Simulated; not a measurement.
## What DFT gives for LaTlO

```
CELL_PARAMETERS angstrom
0.00000 3.56582 0.00000
6.33694 -1.78291 0.00000
1.75812 0.00000 -5.93530
ATOMIC_POSITIONS crystal
Tl 0.36200 0.72400 0.85100
Tl 0.63800 0.27600 0.14900
La 0.12800 0.25600 0.65400
La 0.87200 0.74400 0.34600
O 0.74800 0.49600 0.76000
O 0.25200 0.50400 0.24000
```

Single point with r2SCAN, no spin polarisation. Cutoff 500 eV, PAW datasets, 7×7×4 Γ-centred k mesh, gaussian filling (width 0.0347 eV).

**Question.** Is there a gap?

**Answer.** It is a metal, with about 4.2 states/eV a cell as the mean within 0.25 eV of the Fermi level, mostly La d (47 %) and Tl p (22 %).

**Question.** Which atom feels the largest force, and which way?

**Answer.** The largest is on Tl1 (and as large on other atoms): 2.31 eV/Å, components (2.09, 0.00, 0.98). It makes 132° with the line to a nearest neighbour, O6 at 2.42 Å.

**Question.** How is the charge shared?

**Answer.** Bader charges in e: La +1.38, Tl -0.07, O -1.31. In the mean La gives up most and O takes most.

**Question.** What do density and ELF say about some of the short contacts?

**Answer.** Tl–O at 2.42 Å: least valence density 0.34 e/Å³ and ELF 0.13 there. La–O at 2.55 Å: least valence density 0.32 e/Å³ and ELF 0.17 there. These are pseudo-fields; inside the PAW spheres they differ from the all-electron ones.

**Question.** What is the formation energy?

**Answer.** -1.25 eV an atom against the elements' usual phases (free molecules for gases, crystals otherwise, with no correction for O₂ or N₂), so it is bound against them; other compounds may still compete. Relaxing would lower it.

**Question.** Is the cell too large or too small?

**Answer.** The pressure is 2.3 GPa (compression positive), so with the atoms held at these fractions the cell would first expand; the forces are large, so a full relaxation may end otherwise. The principal stresses 0.0, 2.4, 4.4 GPa differ, so its shape would change too.

Origin: a known structure type with other elements, at an estimated volume, so it need not be a known compound. Caveats: many states at the Fermi level without spin polarisation, so a magnetic state may lie lower; atoms or cell far from equilibrium; f levels without a U or exact exchange are poorly placed.

Cost: the run behind this (6 atoms in its input) took 72 s of wall time on one thread (processor not recorded). The program was a development build.
